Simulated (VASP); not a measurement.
Wanted: the native input for a VASP 6.6.1 run.

- Task: single point
- Functional: LDA
- Potentials or basis: VASP PAW LDA potentials, release 64 (Ge_d, S)
- Cutoff: 520 eV
- k mesh: 6 × 6 × 6
- Occupations: gaussian, width 0.05 eV
- Spin: no spin polarisation
- Dipole correction: no
- Further INCAR settings: ALGO = Normal; EDIFF = 1e-06; NBANDS = 20

The structure of GeS2 lies in POSCAR:

```
GeS2
1.0
    0.0000000000      3.0566077951      3.0566077951
    3.0566077951      0.0000000000      3.0566077951
    3.0566077951      3.0566077951      0.0000000000
Ge S
1 2
Direct
    0.0000000000      0.0000000000      0.0000000000
    0.2500000000      0.2500000000      0.2500000000
    0.7500000000      0.7500000000      0.7500000000
```

Measurements of this composition are mostly on another form, of space group No. 14.

These files were run (other wordings do the same):

INCAR

```
SYSTEM = GeS2
PREC = Accurate
ENCUT = 520
EDIFF = 1E-6
ISMEAR = 0
SIGMA = 0.05
LREAL = .FALSE.
LASPH = .TRUE.
NELM = 100
ALGO = Normal
ISIF = 2
LWAVE = .FALSE.
LCHARG = .FALSE.
GGA = CA
NBANDS = 20
```

KPOINTS

```
regular mesh
0
G
  6 6 6
  0 0 0
```

Potentials or basis: VASP PAW LDA potentials, release 64 (Ge_d, S).

The run is started by

```sh
$ cat potpaw_LDA.64/Ge_d/POTCAR potpaw_LDA.64/S/POTCAR > POTCAR
$ mpirun -np 1 vasp_std > vasp.out
```

Results of the run:

```
Pressure               : -1.9 GPa
Band gap on the k mesh : none (metal or under the smearing width)
```

Wall time 5.7 s on 1 thread of Intel(R) Xeon(R) 6975P-C (Granite Rapids), on a shared host, peak memory 0.15 GiB.
